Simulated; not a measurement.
Crystal: TiTe.

```
Ti Te
1.0
     0.00000    3.31060    3.31060
     3.31060    0.00000    3.31060
     3.31060    3.31060    0.00000
Ti Te
1 1
Direct
  0.00000 0.00000 0.00000
  0.25000 0.25000 0.25000
```

The cell comes from a database or a generator and needn't be the stable form of this composition.

Base run:

- Program: an electronic-structure code
- Functional: LDA
- Potentials or basis: built-in PAW
- Cutoff: 420 eV (not typed: the program's choice for these potentials)
- k mesh: 5 × 5 × 5
- Occupations: gaussian, width 0.05 eV
- Spin: collinear spin, ferromagnetic start
- Starting moments: [1.0, 0.0] μB
- Hubbard terms: Ti d U = 7 eV

Its results: band gap on the k mesh 2.47 eV, indirect (least direct gap 2.52 eV); pressure 0.8 GPa; net moment 2.00 μB per cell; site moments Ti +1.72; Te -0.04 μB.

**Question.** The run is repeated on the same cell with these changes: functional from LDA to PBE; hubbard terms from Ti d U = 7 eV to Ti d U = 6 eV. What comes out?

**Answer.** Band gap on the k mesh 2.69 eV, indirect (least direct gap 2.86 eV); pressure 3.2 GPa; net moment 2.00 μB per cell; site moments Ti +1.72; Te -0.04 μB.

Several settings changed at once, so the effect can't be laid on one alone.

Caveats: the magnetic or orbital state may not be the lowest; odd divisions of the mesh miss points on the zone boundary, where band edges often lie, so the gap on the mesh can be too wide; spin-orbit coupling is left out, which moves the levels of the heavy elements; the U is typed as a test and isn't derived for this compound; the PAW data sets come from PBE, with cores solved anew for the run's functional, which leaves a small shift of forces and pressure (some runs).

A k mesh can miss the band edges.

Wall-clock times with 2 atoms in the input: LDA+U single point, 10 s; PBE+U single point, 11 s. They ran on 2 threads of Arm Neoverse V1. Launch command: `dft run input.yaml --threads 2 --pin off --max-ram 5632MiB --backend cpu --events-out ev --progress --plain --runs-dir out`. This isn't a like-for-like benchmark. The hosts were shared with other jobs. The program was a development build.
